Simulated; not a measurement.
**MgZn₃O₄: stable or not**

The structure comes from a generated guess, relaxed at this level; another structure or a mixture of phases may lie lower.

These are results of an electronic-structure code, DFT PBE, scalar-relativistic, plane waves, PAW, not measurements. Plane waves to 420 eV, an 8×8×4 mesh through Γ for the 8-atom cell and 0.02 eV Gaussian smearing; no spin polarisation.

Space group P-4m2 (No. 115). a = 3.274 Å, b = 3.274 Å, c = 9.166 Å, α = 90.00°, β = 90.00°, γ = 90.00°
```csv
atom,site,symmetry,x,y,z
Mg,1b,-4m2,0.5000,0.5000,0.0000
Zn,2e,2mm.,0.0000,0.0000,0.7511
Zn,1c,-4m2,0.5000,0.5000,0.5000
O,2g,2mm.,0.5000,0.0000,0.8774
O,2g,2mm.,0.5000,0.0000,0.3746
```

The zero of energy is the elements' standard structures at the same level (O₂ as a molecule); no fitted shifts are applied.

Q: These tests were run: energy against the elements; random kick, then relaxation without symmetry; phonons on a 2×2×1 q mesh; elastic tensor. What do they show?

A:

| test | result |
| --- | --- |
| energy against the elements | −1.715 eV/atom |
| random kick, then relaxation without symmetry | returns |
| phonons on a 2×2×1 q mesh | no imaginary mode on the mesh |
| elastic tensor | least eigenvalue 21 GPa |

It fails none of these tests. Whether a mixture of other phases lies lower isn't tested here.

The kick test ran on a coarse mesh. The run for the phonons used an 8×8×4 k mesh. The run for the elastic tensor used an 8×8×4 k mesh.

Wall time of the runs, where recorded: PBE single point (8 atoms), 3.4 s; PBE cell relaxation (8 atoms), 67 s; PBE elastic-constant run (8 atoms), 11 min; PBE phonon run, 25 min. They ran on one thread of Intel Xeon 6975P-C (Granite Rapids). The times give a sense of scale, and aren't a controlled comparison. The hosts were shared with other jobs. The program was a development build.
